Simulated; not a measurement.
Computed with an electronic-structure code, DFT PBE+D3(BJ), scalar-relativistic, plane waves, PAW. Settings: cutoff 420 eV, Γ-centred meshes spaced at most about 0.3 Å⁻¹ (2π included), Gaussian smearing. No spin polarisation in the final relaxations.

These are static total energies at zero pressure.

Compare these two cells of HfS2, each relaxed at this level.

A. Space group P6_3/mmc (No. 194), hexagonal, a = 3.609 Å, c = 12.612 Å. Hf has 6 S at 2.54 Å; S is surrounded by 3 Hf at 2.54 Å.

B. Space group C2/m (No. 12), monoclinic, a = 6.252 Å, b = 3.609 Å, c = 11.886 Å, β = 100.4°. Hf on its first site is surrounded by 6 S at 2.54 Å; Hf on its second site has 6 S at 2.54 Å; S on its first site is surrounded by 3 Hf at 2.54 Å; S on its second site is surrounded by 3 Hf at 2.54 Å.

Problem. Which is lower in energy, and by how much?

Solution. B is lower, by 23 meV/atom. A has space group P6_3/mmc (No. 194), 23.7 Å³/atom and a gap of 0.85 eV on its mesh; B has space group C2/m (No. 12), 22.0 Å³/atom and a gap of 0.97 eV. Both come from invented guesses.

Spin–orbit coupling, which can matter for Hf, is left out. Kohn–Sham gaps at this level usually fall short of measured ones. Cells relaxed within their symmetry can be saddle points. The C2/m cell of HfS2 came from shaking the P6_3/mmc one.

Time and hardware: of two of the runs behind this (PBE+D3(BJ) cell relaxation; inputs of 6 atoms), the shorter took 2.1 min of wall time and the longer 4 min, on one thread of Intel Xeon at 2.7 GHz. Launch command: `dft run input.yaml --threads 1 --pin off --max-ram 2560MiB --backend cpu --events-out ev --progress --plain --runs-dir out`. The hosts were shared with other jobs. The program was a development build.
